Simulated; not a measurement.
All cells below were computed with r2SCAN (plane-wave PAW, no spin polarisation, atoms fixed as given).

Problem. Rank them by pressure, from most stretched to most compressed.
A.
LuTeSe2 (500 eV, 5×5×3 mesh on the cell that ran, as a rule the primitive one, fermi-dirac 0.1 eV)
```
CELL_PARAMETERS angstrom
4.06104 -0.02089 0.02138
-2.04861 3.54872 -0.01771
0.05282 -2.37431 7.76431
ATOMIC_POSITIONS crystal
Se 0.20286 0.44799 0.69055
Se 0.76092 0.54580 0.30053
Lu 0.50385 0.04277 0.49218
Te 0.99466 0.00373 0.00835
```
B.
SrCd2Si2 (500 eV, 4×4×3 mesh on the cell that ran, as a rule the primitive one, fermi-dirac 0.1 eV)
```cif
data_structure
_symmetry_space_group_name_H-M 'P 1'
_symmetry_Int_Tables_number 1
_cell_length_a 4.6028
_cell_length_b 4.6010
_cell_length_c 6.7361
_cell_angle_alpha 69.652
_cell_angle_beta 69.971
_cell_angle_gamma 89.879
_cell_volume 124.55
loop_
_atom_site_label
_atom_site_type_symbol
_atom_site_fract_x
_atom_site_fract_y
_atom_site_fract_z
_atom_site_occupancy
Sr1 Sr 0.00354 0.00941 0.01518 1
Si1 Si 0.37012 0.38233 0.23764 1
Si2 Si 0.62741 0.59814 0.78550 1
Cd1 Cd 0.76797 0.22223 0.50462 1
Cd2 Cd 0.27148 0.76637 0.50099 1
```
C.
Pt (500 eV, 14×14×14 mesh on the cell that ran, as a rule the primitive one, fermi-dirac 0.0119 eV)
Space group Fm-3m (No. 225). a = 4.000 Å, b = 4.000 Å, c = 4.000 Å, α = 90.00°, β = 90.00°, γ = 90.00°
```json
{"atom": "Pt", "site": "4a", "symmetry": "m-3m", "x": "0.0000", "y": "0.0000", "z": "0.0000"}
```

Solution. C (-11.0 GPa), B (-4.1 GPa), A (0.4 GPa).

Origins: LuTeSe2, a known structure type with other elements, at an estimated volume; Pt, a known structure type with other elements, at an estimated volume; SrCd2Si2, a known structure type with other elements, at an estimated volume. Caveats for one or more cells: many states at the Fermi level without spin polarisation, so a magnetic state may lie lower; the k mesh is coarse if the cell is a metal.

Cost: 3 timed runs behind this needed 10 to 69 s of wall time each, on one thread (processor not recorded). The program was a development build.
